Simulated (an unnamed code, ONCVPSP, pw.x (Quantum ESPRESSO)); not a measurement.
## Zn: does the ONCV potential hold in the solid?

zinc, optimised norm-conserving Vanderbilt (ONCV), made with ONCVPSP 4.0.1.1 (patched build) (PBE, scalar-relativistic). Core [Ar], reference 3d10 4s2. Waves: 4s: rc 2.15 bohr, ncon 5, nbas 9, qcut 3 1/bohr, 2 projectors, debl 3.8 Ha; p scattering state at 0.03 Ha: rc 2.30 bohr, ncon 4, nbas 9, qcut 3.4 1/bohr, 2 projectors, debl 2.9 Ha; 3d: rc 1.55 bohr, ncon 3, nbas 8, qcut 11.4 1/bohr, 2 projectors, debl 0.3 Ha. Local part: polynomial inside 1.20 bohr (lpopt 4, dvloc0 1 Ha). Core correction: polynomial model core, fcfact 0.3.

In the p channel the program set the typed energies aside and used 0.050, 2.950 Ha. In the d channel the program set the typed energies aside and used -0.373, 0.250 Ha.

Atomic tests: cutoffs needed: 47 Ha and 53 Ha (the cutoffs (Ha) at which the residual kinetic energy of the hardest occupied pseudo-wave falls to 1 and 0.1 mHa per electron); ghost test: no bound ghost flagged; GHOST(+) flagged for s at 123.4 eV; largest excitation error: -81 meV (all-electron minus pseudo) for 3d9 4s0, out of 4 test configurations.

Crystal test: bcc Zn in pw.x 7.5, no spin, 15³ k-points, Fermi–Dirac smearing 0.01 Ry, cutoffs 125/500 Ry. The reference is all-electron LAPW (unnamed code) with the same functional, mesh and smearing; V0 and B0 come from Birch–Murnaghan fits to the pressures at five volumes. Errors are pseudo minus all-electron; Δ is the rms difference of the E(V) curves that follow from these fits, minima aligned, over ±6 % about the mean V0. Mesh and smearing are coarse, so the numbers serve the comparison and aren't converged zero-temperature values; the lattice is a test structure that the element need not adopt.

All-electron: a0 = 3.134 Å (V0 = 15.39 Å³/atom), B0 = 64.0 GPa.

Q: How far does the potential miss the all-electron equation of state?

A: mean pressure error (GPa): +0.26; a0 (Å): 3.139; a0 error (%): +0.17; B0 error (%): -7.8; Δ (meV/atom): 1.0.

```
V (Å³/atom)  P all-electron (GPa)  P pseudo (GPa)
     14.468                  4.67            4.75
     14.848                  2.51            2.70
     15.229                  0.67            0.94
     15.610                 -0.89           -0.55
     15.990                 -2.22           -1.80
```

Q: At the middle volume, how do free energy and pressure move when the wave cutoff is lowered (ecutrho kept at four times it)?

A:

```csv
cutoff (Ry),shift of F (meV/atom),shift of P (GPa)
56,+40595.6,-1436.03
75,+5179.9,-349.37
100,+99.5,-13.57
```

Input at the middle volume:

```
&control
  calculation='scf', prefix='x', pseudo_dir='./', outdir='./tmp', tstress=.true., disk_io='none'
/
&system
  ibrav=0, nat=1, ntyp=1, ecutwfc=125, ecutrho=500, nbnd=14,
  occupations='smearing', smearing='fd', degauss=0.01
/
&electrons
  conv_thr=1e-09, mixing_beta=0.4, electron_maxstep=70
/
ATOMIC_SPECIES
Zn 1.0 Zn.UPF
CELL_PARAMETERS angstrom
  -1.56148254 1.56148254 1.56148254
  1.56148254 -1.56148254 1.56148254
  1.56148254 1.56148254 -1.56148254
ATOMIC_POSITIONS crystal
Zn 0.0000 0.0000 0.0000
K_POINTS automatic
15 15 15 0 0 0
```

```bash
pw.x < Zn.scf.in > Zn.scf.out
```

Lines of the output:

```
Message from routine setup:
     using ibrav=0 with symmetry is DISCOURAGED, use correct ibrav instead
     lattice parameter (alat)  =       5.1109  a.u.
     unit-cell volume          =     102.7704 (a.u.)^3
     number of electrons       =        12.00
     number of Kohn-Sham states=           14
     kinetic-energy cutoff     =     125.0000  Ry
     charge density cutoff     =     500.0000  Ry
     scf convergence threshold =      1.0E-09
     Exchange-correlation= PBE
     number of k points=   120  Fermi-Dirac smearing, width (Ry)=  0.0100
     iteration #  1     ecut=   125.00 Ry     beta= 0.40
     total energy              =    -124.27618695 Ry
     estimated scf accuracy    <       0.02675801 Ry
     iteration #  2     ecut=   125.00 Ry     beta= 0.40
     total energy              =    -124.28162304 Ry
     estimated scf accuracy    <       0.00137431 Ry
     iteration #  3     ecut=   125.00 Ry     beta= 0.40
     total energy              =    -124.28163600 Ry
     estimated scf accuracy    <       0.00049494 Ry
     iteration #  4     ecut=   125.00 Ry     beta= 0.40
     total energy              =    -124.28165308 Ry
     estimated scf accuracy    <       0.00000385 Ry
     iteration #  5     ecut=   125.00 Ry     beta= 0.40
     total energy              =    -124.28165392 Ry
     estimated scf accuracy    <       0.00000120 Ry
     iteration #  6     ecut=   125.00 Ry     beta= 0.40
     total energy              =    -124.28165422 Ry
     estimated scf accuracy    <       0.00000019 Ry
     iteration #  7     ecut=   125.00 Ry     beta= 0.40
     total energy              =    -124.28165422 Ry
     estimated scf accuracy    <       0.00000003 Ry
     iteration #  8     ecut=   125.00 Ry     beta= 0.40
     total energy              =    -124.28165422 Ry
     estimated scf accuracy    <          1.9E-09 Ry
     iteration #  9     ecut=   125.00 Ry     beta= 0.40
     the Fermi energy is    11.6887 ev
!    total energy              =    -124.28165422 Ry
     estimated scf accuracy    <          1.2E-10 Ry
     smearing contrib. (-TS)   =      -0.00142818 Ry
     The total energy is F=E-TS. E is the sum of the following terms:
     one-electron contribution =     -44.31245630 Ry
     hartree contribution      =      36.79983560 Ry
     xc contribution           =     -27.96894527 Ry
     ewald contribution        =     -88.79866007 Ry
     convergence has been achieved in   9 iterations
          total   stress  (Ry/bohr**3)                   (kbar)     P=        9.38
     Message from routine punch:
     Nothing written, as per user request (disk_io='none')
```

The run at the middle volume (120 k-points, 9 iterations) took about 1.8 min on one core of a shared host (Neoverse-N1, 64 threads, 124 GiB, load 55).
